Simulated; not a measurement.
Below is a relaxed structure of Al4Ni3Pd. The cell was found from a structure generator's guess, not taken from experiment.

Theory: DFT PBE, scalar-relativistic, plane waves, PAW. Cutoff 420 eV, Γ-centred mesh, Gaussian smearing, no spin polarisation.

```xyz
8
Lattice="2.9257 0.0000 0.0000 0.0000 2.9257 0.0000 0.0000 0.0000 11.8975" Properties=species:S:1:pos:R:3 pbc="T T T"
Al    0.0000    0.0000   10.2291
Al    0.0000    0.0000    1.6684
Al    0.0000    0.0000    4.5199
Al    0.0000    0.0000    7.3776
Ni    1.4628    1.4628    3.0964
Ni    1.4628    1.4628    5.9487
Ni    1.4628    1.4628    8.8011
Pd    1.4628    1.4628    0.0000
```

Energies over the elements count from the elements' standard structures at the same level, with no fitted energy shifts.

Problem. What space group does it have?

Solution. P4/mmm (No. 123). Conventional cell: a = 2.926 Å, c = 11.897 Å. Al on its first site is surrounded by 4 Ni at 2.51 Å, 4 Pd at 2.66 Å and 5 Al at 2.85–2.93 Å; Al on its second site is surrounded by 8 Ni at 2.51 Å and 6 Al at 2.85–2.93 Å; Ni on a site of symmetry 4mm is surrounded by 8 Al at 2.51 Å, 5 Ni at 2.85–2.93 Å and 1 Pd at 3.10 Å; Pd has 8 Al at 2.66 Å, 4 Pd at 2.93 Å and 2 Ni at 3.10 Å; 1 more site not described.

Problem. What is its formation energy per atom?

Solution. −0.70 eV/atom. A negative formation energy is needed for stability but isn't enough: competing phases decide.

Problem. Is it a metal?

Solution. Yes, bands cross the Fermi level on the 12×12×4 mesh.

The last run used a 12×12×4 mesh (in the run's order of axes) for its 8-atom cell and Gaussian smearing of 0.10 eV. Trial moments died out on the coarse mesh, so the last step has no spin; another magnetic start might hold. Symmetry constrained the relaxation, so the result can be a saddle point.

Wall-clock times with 8 atoms in the input, where recorded: PBE single point, 22 s; PBE cell relaxation (2 runs), 1.7 to 1.8 min each. They ran on one thread of Intel Xeon Platinum 8488C (Sapphire Rapids). Launch command: `dft run input.yaml --threads 1 --pin off --max-ram 2560MiB --backend cpu --events-out ev --progress --plain --runs-dir out`. The times give a sense of scale, and aren't a controlled comparison. The hosts were shared with other jobs. The program was a development build.
